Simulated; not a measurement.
**Si3Ge2C5: balancing the decomposition**

Level of theory: DFT PBE, scalar-relativistic, plane waves, PAW. Settings: cutoff 420 eV, Γ-centred meshes spaced at most about 0.3 Å⁻¹ (2π included), Gaussian smearing. No spin polarisation.

Formation energies are uncorrected and refer to the elements' standard structures at the same level.

All energies are static (0 K, no zero-point motion). The reference form of C is held partly by dispersion forces, which this level lacks.

A trial structure of Si3Ge2C5 (reached from: Si/Ge ordered on a cell of SiC; relaxed: space group P3m1 (No. 156), a = 3.159 Å, c = 12.932 Å) has a formation energy of 0.076 eV/atom. At its composition the lowest mixture among the elements and 5 reference phases computed alike (others may be missing) consists of these:

| phase | source | ΔE_f (eV/atom) |
| --- | --- | --- |
| Ge (solid) | element | -0.003 |
| C (solid) | element | 0.000 |
| SiC (P6_3mc) | Materials Project | -0.204 |

The lowest database cell of Ge (-0.003) lies slightly below the reference, hence the non-zero entry.

Problem. Write the balanced decomposition and find its energy per atom, per formula unit and per mole of formula units.

Solution. Balancing Si, Ge and C gives Si3Ge2C5 → 2 Ge + 2 C + 3 SiC. The left side holds 10 atoms, and the products take 2/10 (Ge), 2/10 (C) and 6/10 (SiC) of them. The mixture therefore lies at 2/10 × (-0.003) + 2/10 × (0.000) + 6/10 × (-0.204) = -0.123 eV/atom. The reaction energy is -0.123 − (0.076) = -0.199 eV/atom. Times 10 atoms that is -1.990 eV per Si3Ge2C5, and times 96.485 it is -192 kJ per mole of Si3Ge2C5. Decomposition is downhill, so the trial structure is unstable against this mixture.
